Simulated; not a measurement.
Input deck for the program, then the block of the output on the nuclei.

The cell is a computed structure from the Materials Project (it need not be an observed phase), its atoms then relaxed with PBE in this cell.

```yaml
crystal:
  lattice:
    - [4.7132931935, 0.0, 0.0]
    - [-2.3566465968, 4.0818316411, 0.0]
    - [0.0, 0.0, 11.99708982]
  atoms:
    - { symbol: Si, position: [0.0, 0.0, 0.5] }
    - { symbol: Si, position: [0.0, 0.0, 0.0] }
    - { symbol: P, position: [0.6666666667, 0.3333333333, 0.3804279435] }
    - { symbol: P, position: [0.3333333333, 0.6666666667, 0.6195720565] }
    - { symbol: P, position: [0.3333333333, 0.6666666667, 0.8804279435] }
    - { symbol: P, position: [0.6666666667, 0.3333333333, 0.1195720565] }
    - { symbol: O, position: [0.2730635828, 0.3285217424, 0.5866668162] }
    - { symbol: O, position: [0.6714782576, 0.9445418404, 0.5866668162] }
    - { symbol: O, position: [0.7269364172, 0.6714782576, 0.0866668162] }
    - { symbol: O, position: [0.3285217424, 0.0554581596, 0.4133331838] }
    - { symbol: O, position: [0.6666666667, 0.3333333333, 0.25] }
    - { symbol: O, position: [0.9445418404, 0.2730635828, 0.0866668162] }
    - { symbol: O, position: [0.6714782576, 0.9445418404, 0.9133331838] }
    - { symbol: O, position: [0.9445418404, 0.2730635828, 0.4133331838] }
    - { symbol: O, position: [0.0554581596, 0.7269364172, 0.5866668162] }
    - { symbol: O, position: [0.3285217424, 0.0554581596, 0.0866668162] }
    - { symbol: O, position: [0.2730635828, 0.3285217424, 0.9133331838] }
    - { symbol: O, position: [0.0554581596, 0.7269364172, 0.9133331838] }
    - { symbol: O, position: [0.7269364172, 0.6714782576, 0.4133331838] }
    - { symbol: O, position: [0.3333333333, 0.6666666667, 0.75] }
kpoints:
  mp_grid: { grid: [6, 6, 2] }
scf:
  occupations: { method: fermi_dirac, width: 0.02 }
hamiltonian:
  xc: r2scan
  pseudopotentials: { kind: paw }
output:
  forces: true
  stress: true
  populations: true
  efg: { quadrupole_moments_barn: { O: -0.02558 }, contact_densities: true }
```

```sh
dft run input.yaml --threads 1 --pin off --max-ram 2560MiB --backend cpu --events-out ev --progress --plain --runs-dir out
```

Of the output, the block on the nuclei alone is shown; the set-up, the SCF iterations, energies, forces and stress are cut. One atom of each set with nearly equal values is shown.

```
--- PAW observables at the nuclei: V_zz in 10²¹ V/m², potentials from the cell's mean, atoms counted from 1 ---
  atom   1  Si V_zz =    +0.166954   η = 0.0000   by run symmetry: allowed
            electrostatic potential = -1352.911176 V   contact ρ = 12776.502751 e/Å³
  atom   3  P  V_zz =    +4.351691   η = 0.0000   by run symmetry: allowed
            electrostatic potential = -1486.813928 V   contact ρ = 15980.690867 e/Å³
  atom   7  O  V_zz =   +12.331396   η = 0.3025   by run symmetry: allowed   C_q = -7.6272 MHz
            electrostatic potential = -619.936651 V   contact ρ = 2149.775365 e/Å³
  atom  11  O  V_zz =   +16.336017   η = 0.0000   by run symmetry: allowed   C_q = -10.1042 MHz
            electrostatic potential = -618.807043 V   contact ρ = 2146.937377 e/Å³
```

Hardware: 1 thread of Intel Xeon Platinum 8488C (Sapphire Rapids) (x86_64; 4 cores open to the job, memory cap 2.5 GiB, no GPU), a shared host with a load of 0.3 a core. Wall time 38 s, CPU time 38 s, peak memory 1.2 GiB.

The largest force is 0.5 eV/Å, so the atoms aren't at the calculated equilibrium and relaxing them would move these values.
